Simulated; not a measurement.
AlP:

```xyz
2
Lattice="3.1191 0.0000 0.0000 0.0000 3.1191 0.0000 0.0000 0.0000 3.1191" Properties=species:S:1:pos:R:3 pbc="T T T"
Al    0.0000    0.0000    0.0000
P     1.5596    1.5596    1.5596
```

The cell was built by a generator and needn't be a form met in nature.

- Program: an electronic-structure code
- Task: relaxation of cell and atoms
- Functional: PBEsol0
- Potentials or basis: built-in PAW
- Cutoff: 420 eV (not typed: the program's choice for these potentials)
- k mesh: 5 × 5 × 5
- Occupations: fermi-dirac, width 0.05 eV
- Spin: no spin polarisation

At the start: volume 15.17 Å³/atom.

Problem. Where does the relaxation end?

Solution. It ends after 4 steps and the volume is 14.66 Å³/atom (-3.4 %); space group Pm-3m (No. 221, to 0.05 Å).

The path:
| step | energy change (eV) | largest force (eV/Å) | volume (Å³) |
| --- | --- | --- | --- |
| 1 | 0.0000 | 0.0000 | 30.35 |
| 2 | -0.0127 | 0.0000 | 29.19 |
| 3 | -0.0128 | 0.0000 | 29.32 |
| 4 | -0.0126 | 0.0000 | 29.32 |

Final structure:
```yaml
crystal:
  lattice:
    - [3.08341, 0.00000, 0.00000]
    - [0.00000, 3.08341, 0.00000]
    - [0.00000, 0.00000, 3.08341]
  atoms:
    - { symbol: Al, position: [0.00000, 0.00000, 0.00000] }
    - { symbol: P, position: [0.50000, 0.50000, 0.50000] }
```

Caveat: the k mesh is coarse (spacing up to 0.40 Å⁻¹), so the values aren't converged, least of all with exact exchange; the plane-wave basis is chosen anew once the cell has moved, so the energies of steps on either side of that aren't comparable; the PAW data sets come from PBE, with cores solved anew for the run's functional, which leaves a small shift of forces and pressure.

Timing: the PBEsol0 cell relaxation behind this (2 atoms in its input) took 14 s (wall time) on one NVIDIA H100 GPU, with 2 threads of AMD EPYC 7R13 (Zen 3). The host was shared, so the time is rough. The program was a development build.
